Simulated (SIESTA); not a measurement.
Crystal: CuO.

```
Cu O
1.0
     2.83633    0.00000    0.00000
    -1.41816    2.45633    0.00000
     0.00000    0.00000    2.76811
Cu O
1 1
Cartesian
  0.0000 0.0000 0.0000
  1.4182 0.8188 1.3841
```

Measurements of this composition are mostly on another form, of space group No. 15.

| Property | Result |
| --- | --- |
| Program | SIESTA 5.4.2 |
| Task | single point |
| Functional | PBE |
| Potentials or basis | PseudoDojo 0.4 standard (PBE files) |
| Basis | DZP (energy shift 0.003 Ry; two zetas on semicore shells) |
| Grid cutoff | 800 Ry |
| Energy shift | 0.003 Ry |
| k mesh | 11 × 11 × 10 |
| Occupations | fermi-dirac, width 0.05 eV |
| Spin | no spin polarisation |

On this cell: pressure 0.6 GPa; largest force under 0.003 eV/Å; band gap on the k mesh none (metal or under the smearing width).

The same run follows on a disturbed copy (atoms moved at random, drawn with an rms of 0.05 Å):

```
Cu O
1.0
     2.83633    0.00000    0.00000
    -1.41816    2.45633    0.00000
     0.00000    0.00000    2.76811
Cu O
1 1
Direct
  0.01187 0.00460 0.98089
  0.64528 0.32784 0.50761
```

What changes?

The energy (extrapolated to zero smearing) moves by +5.2 meV/atom; pressure 1.4 GPa; largest force 0.323 eV/Å; band gap on the k mesh none (metal or under the smearing width).

Forces in eV/Å, atoms in the order of the input:
```
Cu  -0.023 -0.049  0.317
O    0.023  0.050 -0.318
```

Stress tensor (GPa, compression positive):
```
 4.76  0.18 -0.81
 0.18  4.11 -0.30
-0.81 -0.30 -4.54
```

Caveats: short orbitals over semicore shells can move pressures by several GPa; the basis of atomic orbitals isn't converged, which shifts pressures, moduli and gaps; an odd number of electrons without spin polarisation forces a metal; a magnetic or distorted state may lie lower; the run has no spin polarisation; semilocal functionals often make such compounds metallic where correlation or magnetic order opens a gap, which also shifts bond lengths.

Run times: of two timed runs behind this (PBE single point; inputs of 2 atoms), the shorter took 68 s of wall time and the longer 71 s, on one thread of Intel Xeon Platinum 8375C (Ice Lake). Launch command: `siesta < CuO.fdf > CuO.out 2>&1`. The hosts were shared, so the times are rough.
